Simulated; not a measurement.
InAs in the wurtzite structure at its r2SCAN geometry, run at 3 levels of theory. (Calculated; spin-unpolarised; the phase may be known or hypothetical.)

The LDA input:
```yaml
crystal:
  lattice:
    - [4.3120589441, 0.0, 0.0]
    - [-2.156029472, 3.7343525882, 0.0]
    - [0.0, 0.0, 7.0791701846]
  atoms:
    - { symbol: In, position: [0.3333333333, 0.6666666667, 0.0002344089] }
    - { symbol: In, position: [0.6666666667, 0.3333333333, 0.5002344089] }
    - { symbol: As, position: [0.3333333333, 0.6666666667, 0.3747655911] }
    - { symbol: As, position: [0.6666666667, 0.3333333333, 0.8747655911] }
kpoints:
  mp_grid: { grid: [12, 12, 4] }
  band_path:
    path:
      - [0.0, 0.0, 0.0]
      - [0.5, 0.0, 0.0]
      - [0.3333333333, 0.3333333333, 0.0]
      - [0.0, 0.0, 0.5]
      - [0.5, 0.0, 0.5]
      - [0.3333333333, 0.3333333333, 0.5]
    npoints: 1
hamiltonian:
  xc: lda
scf:
  occupations: { method: fermi_dirac, width: 0.02 }
  n_extra_bands: 5
output:
  forces: true
  stress: true
  eigenvalues: true
  write_density: true
  write_potential: true
  elf: true
  volumetric_format: npy
```

Main results, then, where recorded, the levels near the gap in eV from the Fermi energy (columns number the bands from 0), one row a point of the path (Γ, M, K, A, L, H):
```
Crystal: 4 atoms, lattice volume = 113.994 Å³
Symmetry: 12 space group operations
Space group: P63mc (ITA 186)
```
```
Basis set: ecut = 420 eV, 2237 PW (Γ)
k-points: 57 of 576 (time reversal used)
SCF converged after 7 iterations
Free energy (F): -20462.423317 eV
Internal energy: -20462.423182 eV  (E = F + TS)
E sigma→0 (E₀):  -20462.423250 eV
Entropy (-TS):   -0.000135 eV (-0.034 meV/atom)
Fermi energy:    7.183552 eV
--- Forces (eV/Å), atoms counted from 1 ---
  atom   1  In      0.00000      0.00000    -0.00447
  atom   2  In      0.00000      0.00000    -0.00447
  atom   3  As      0.00000      0.00000      0.00448
  atom   4  As      0.00000      0.00000      0.00448
--- Stress (GPa, compression-positive) ---
       -2.290853       0.000000       0.000000
        0.000000      -2.290853       0.000000
        0.000000       0.000000      -2.198134
  P = ⅓ Tr σ = -2.2599 GPa (-22.599 kbar)
```
```tsv
band_24	band_25	band_26	band_27	band_28	band_29	band_30
-1.025	-0.580	-0.103	-0.004	-0.004	0.493	3.654
-3.403	-2.277	-1.923	-1.002	1.489	1.889	3.520
-3.750	-2.497	-2.497	-2.268	2.447	3.912	3.912
-0.572	-0.572	-0.572	-0.572	1.040	1.040	4.303
-1.828	-1.828	-1.730	-1.730	1.240	1.240	3.045
-3.141	-3.141	-1.443	-1.443	1.977	1.977	4.470
```

With LDA the gap closes, the bands meeting at Γ.

Question: In the first input these blocks are replaced (the band path and keys that only write files left aside):
```yaml
hamiltonian:
  xc: r2scan
```
What comes out?

Answer:
```
Basis set: ecut = 500 eV, 2875 PW (Γ)
k-points: 57 of 576 (time reversal used)
SCF converged after 7 iterations
Free energy (F): -20954.328768 eV
Internal energy: -20954.328739 eV  (E = F + TS)
E sigma→0 (E₀):  -20954.328754 eV
Entropy (-TS):   -0.000029 eV (-0.007 meV/atom)
Fermi energy:    7.335685 eV
--- Forces (eV/Å), atoms counted from 1 ---
  atom   1  In      0.00000      0.00000      0.00037
  atom   2  In      0.00000      0.00000      0.00037
  atom   3  As      0.00000      0.00000    -0.00038
  atom   4  As      0.00000      0.00000    -0.00038
--- Stress (GPa, compression-positive) ---
       -0.030798       0.000000       0.000000
        0.000000      -0.030798       0.000000
        0.000000       0.000000       0.057383
  P = ⅓ Tr σ = -0.0014 GPa (-0.014 kbar)
```
```tsv
band_24	band_25	band_26	band_27	band_28	band_29	band_30
-1.113	-0.196	-0.077	-0.077	0.061	0.947	4.022
-3.518	-2.398	-1.996	-1.090	1.826	2.331	3.812
-3.879	-2.597	-2.597	-2.372	2.726	4.331	4.331
-0.649	-0.649	-0.649	-0.649	1.500	1.500	4.674
-1.915	-1.915	-1.834	-1.834	1.617	1.617	3.403
-3.255	-3.255	-1.545	-1.545	2.393	2.393	4.816
```
r2SCAN gives a direct gap of 0.14 eV at Γ. The mean stress is close to zero (0.00 GPa).

HSE06. Against the first input these blocks differ (the band path and keys that only write files left aside):
```yaml
kpoints:
  mp_grid: { grid: [6, 6, 4] }
hamiltonian:
  xc: hse06
```

```
Basis set: ecut = 420 eV, 2237 PW (Γ)
k-points: 21 of 144 (time reversal used)
Exchange kernel: α = 0.2500, screened, ω = 0.2079 Å⁻¹, Wigner–Seitz truncation, v(0) = 1046.8825 eV·Å³, q-mesh 6×6×4
hybrid outer 1: dexx = +1.962e-2 eV, tail = 1.07e-4 eV
hybrid outer 2: dexx = +1.355e-6 eV, tail = 3.50e-8 eV, Δε = 1.73e-3 eV, ΔF = 1.02e-3 eV/Å
hybrid SCF converged: 2 outer / 15 inner (+7 warm-up)
Free energy (F): -20919.293666 eV
Fermi energy:    7.319534 eV
--- Forces (eV/Å), atoms counted from 1 ---
  atom   1  In      0.00000      0.00000    -0.00478
  atom   2  In      0.00000      0.00000    -0.00478
  atom   3  As      0.00000      0.00000      0.00479
  atom   4  As      0.00000      0.00000      0.00479
--- Stress (GPa, compression-positive) ---
       -0.015002       0.000000       0.000000
        0.000000      -0.015002       0.000000
        0.000000       0.000000      -0.076393
  P = ⅓ Tr σ = -0.0355 GPa (-0.355 kbar)
```
```tsv
band_24	band_25	band_26	band_27	band_28	band_29	band_30
-1.314	-0.323	-0.206	-0.206	0.192	1.111	4.263
-3.867	-2.671	-2.238	-1.289	2.018	2.560	4.065
-4.243	-2.888	-2.888	-2.653	2.925	4.738	4.738
-0.819	-0.819	-0.819	-0.819	1.689	1.689	4.936
-2.146	-2.146	-2.074	-2.074	1.805	1.805	3.595
-3.580	-3.580	-1.760	-1.760	2.597	2.597	5.075
```

HSE06 gives a direct gap of 0.40 eV at Γ. The mean stress, 0.0 GPa, is small, and the program warns that its thresholds are loose for a hybrid's stress.

The hybrids run on coarser meshes, which limits their stresses and small splittings of levels.

Totals of different functionals can't be compared.

Spin-orbit coupling is left out, which matters wherever the heavy atoms make up the band edges.

Run times: 6 timed runs behind this (inputs of 4 atoms) needed 14 s to 4.1 min of wall time each (median 27 s), on 2 threads of Arm Neoverse V1. For example: LDA single point, 14 s; r2SCAN single point, 33 s; r2SCAN relaxation, 42 s; HSE06 single point, 4.1 min. Launch command: `dft run input.yaml --threads 2 --pin off --max-ram 2211MiB --backend cpu --events-out ev --progress --plain --runs-dir out`. This isn't a like-for-like benchmark. The hosts were shared, so the times are rough. The program was a development build.
